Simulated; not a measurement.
Theory: DFT PBE, scalar-relativistic, plane waves, PAW. All cells share a 420 eV cutoff and Γ-centred k meshes spaced at most about 0.3 Å⁻¹ (about 0.25 or finer for metals, 2π included). No spin polarisation in the final relaxations.

All energies are static (0 K, no zero-point motion). All come from trial cells, and lower structures may exist.

Question: These unrelaxed guesses for Ca2C are each relaxed within their symmetry. Order them by the energy at which they end, lowest first.
1.

```
CELL_PARAMETERS angstrom
1.79775 1.03793 5.96417
-1.79775 1.03793 5.96417
0.00000 -2.07586 5.96417
ATOMIC_POSITIONS crystal
Ca 0.74944 0.74944 0.74944
Ca 0.25056 0.25056 0.25056
C 0.00000 0.00000 0.00000
```

2.

```
CELL_PARAMETERS angstrom
3.59550 0.00000 0.00000
-1.79775 3.11379 0.00000
0.00000 0.00000 5.96417
ATOMIC_POSITIONS crystal
Ca 0.33333 0.66667 0.75169
Ca 0.66667 0.33333 0.24831
C 0.00000 0.00000 0.00000
```

Answer: 1 (ends in R-3m, anti-cadmium chloride type, 0 meV/atom), 2 (ends in P-3m1, anti-cadmium iodide type, 18 meV/atom). Even the lowest end lies +0.35 eV/atom against the elements.

A magnetic state wasn't ruled out in cells without spin, among them R-3m, P-3m1. Cells relaxed within their symmetry can be saddle points. Some structure types and database cells were kept out of the candidates from the start, so a known form may be missing.

Timing: of two of the runs behind this (PBE cell relaxation; inputs of 3 atoms), the shorter took 88 s of wall time and the longer 2 min, on one thread of Arm Neoverse N1. Launch command: `dft run input.yaml --threads 1 --pin off --max-ram 2560MiB --backend cpu --events-out ev --progress --plain --runs-dir out`. The hosts were shared with other jobs. The program was a development build.
